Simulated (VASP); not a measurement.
# Y, self-consistent run: which settings are enough?

Y, Fm-3m (no. 225), 1 atom in the cell. LDA; PAW potentials Y_sv (LDA set). VASP 6.6.1.

Wanted: energy within 0.2 meV/atom; Fermi level within 0.005 eV.

What the run is for: comparing ways to start.

POSCAR:
```
Y
1.0
    0.0000000000      2.5519910612      2.5519910612
    2.5519910612      0.0000000000      2.5519910612
    2.5519910612      2.5519910612      0.0000000000
Y
1
Direct
    0.0000000000      0.0000000000      0.0000000000
```

## How the run starts

| How the run starts | Energy less reference (meV/atom) | Fermi level (eV) | Time (s) |
|---|---|---|---|
| from scratch: 11 SCF iterations | 0.00 | 2.8300 | 12 |
| density of a coarse mesh (ICHARG 1): 12 + 9 SCF iterations (time of both runs) | 0.00 | 2.8303 | 16 |
| orbitals of a lower cutoff (ISTART 1): 11 + 6 SCF iterations (time of both runs) | 0.00 | 2.8303 | 14 |
| orbitals of a loose run: 9 + 4 SCF iterations (time of both runs) | 0.00 | 2.8303 | 11 |

Chosen: from scratch: 11 SCF iterations; no other choice that stays within the tolerance saves 30 % of the time.

The chosen settings are those of the reference run.

## The input

INCAR:
```
GGA = CA ; ISMEAR = 1
SIGMA = 0.1 ; LWAVE = False
LCHARG = False ; ISIF = 2
PREC = Accurate ; LASPH = True
LREAL = False ; ALGO = Normal
EDIFF = 1E-6 ; NELM = 120
GGA_COMPAT = False ; ENCUT = 450
```

KPOINTS:
```
k-points
0
Gamma
  11 11 11
```

Commands:
```
cat potpaw_LDA.64/Y_sv/POTCAR > POTCAR
mpirun -np 1 vasp_std > vasp.out
```

The chosen input took VASP 6.6.1 12 s on 1 core (Intel Xeon Platinum 8259CL @ 2.50GHz (Skylake/Cascade Lake)), a shared host.

## An input that fails: restart asked without its files

VASP's message: ERROR: charge density could not be read from file CHGCAR for ICHARG>10.

Changes against the starting input:
```
- NELM = 120
+ NELM = 60
+ ICHARG = 11
```
